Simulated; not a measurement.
**LaN, single run**

The command:

```bash
dft run input.yaml --threads 1 --pin off --max-ram 2560MiB --backend cpu --events-out ev --progress --plain --runs-dir out
```

input.yaml:

```yaml
crystal:
  lattice:
    - [0.0, 4.79711317, 4.79711317]
    - [4.79711317, 0.0, 4.79711317]
    - [4.79711317, 4.79711317, 0.0]
  atoms:
    - { symbol: La, position: [0.0, 0.0, 0.0] }
    - { symbol: "N", position: [0.5, 0.5, 0.5] }
  symmetry: { tolerance: 0.0003 }
kpoints:
  mp_grid: { grid: [6, 6, 6], shift: [0, 0, 0] }
magnetization:
  spin_polarized: false
scf:
  occupations: { method: gaussian, width: 0.0367 }
  max_iter: 80
hamiltonian:
  pseudopotentials: { kind: paw }
  xc: pbe
basis:
  ecutwfc: 420
output:
  forces: true
  stress: true
  eigenvalues: true
```

Origin of the cell: a known structure type with other elements, at an estimated volume, so it need not be a known compound.

Output (shortened):

```
SCF iter   1: F=—  HF=-6625.533158 eV  Δρ=5.13e-2  dr2=1.67e1
SCF iter   2: F=—  HF=-6677.777906 eV  Δρ=4.18e-1  dr2=7.14e2  defer=1  recentre
SCF iter   3: F=—  HF=-6625.131776 eV  Δρ=6.14e-2  dr2=1.98e1  defer=1
SCF iter   4: F=—  HF=-6624.737460 eV  Δρ=1.52e-2  dr2=7.58e-1  defer=2
[… 11 lines left out …]
SCF iter  16: F=—  HF=-6624.655250 eV  Δρ=4.31e-4  dr2=7.97e-4
SCF iter  17: F=—  HF=-6624.655243 eV  Δρ=7.20e-5  dr2=2.29e-5
SCF iter  18: F=—  HF=-6624.655200 eV  Δρ=2.92e-5  dr2=3.75e-6
SCF iter  19: F=-6624.655200 eV  HF=-6624.655200 eV  Δρ=2.97e-6  dr2=4.21e-8
SCF 1 converged in 19 iterations: F = -6624.655200 eV  dr2 = 4.21e-8
SCF converged after 19 iterations
Free energy (F): -6624.655200 eV
Harris-Foulkes:  -6624.655200 eV  (|F-HF|=3.93e-8)
Internal energy: -6624.650542 eV  (E = F + TS)
E sigma→0 (E₀):  -6624.652871 eV
Entropy (-TS):   -0.004658 eV (-2.329 meV/atom)
[… 14 lines left out …]
  Σ components = -6624.655200   (vs F -6624.655200, Δ=0.00e0)
--- Forces (eV/Å), atoms counted from 1 ---
  atom   1  La    -0.000000     0.000000     0.000000
  atom   2  N      0.000000     0.000000     0.000000
  max |Σ_I F_I| component: 0.0 eV/Å
--- Stress (GPa, compression-positive) ---
       -3.602106      -0.000000       0.000000
       -0.000000      -3.602106       0.000000
        0.000000      -0.000000      -3.602106
  P = ⅓ Tr σ = -3.6021 GPa (-36.021 kbar)
```

**Question.** What went wrong?

**Answer.** It holds a lattice typed in bohr: `crystal.lattice` scaled. The run converged. Its numbers aren't properties of the system.

The run took 6.1 s on 1 thread of Arm Neoverse V1, with other jobs on the host, peak memory 0.42 GiB, from the program's own first density.
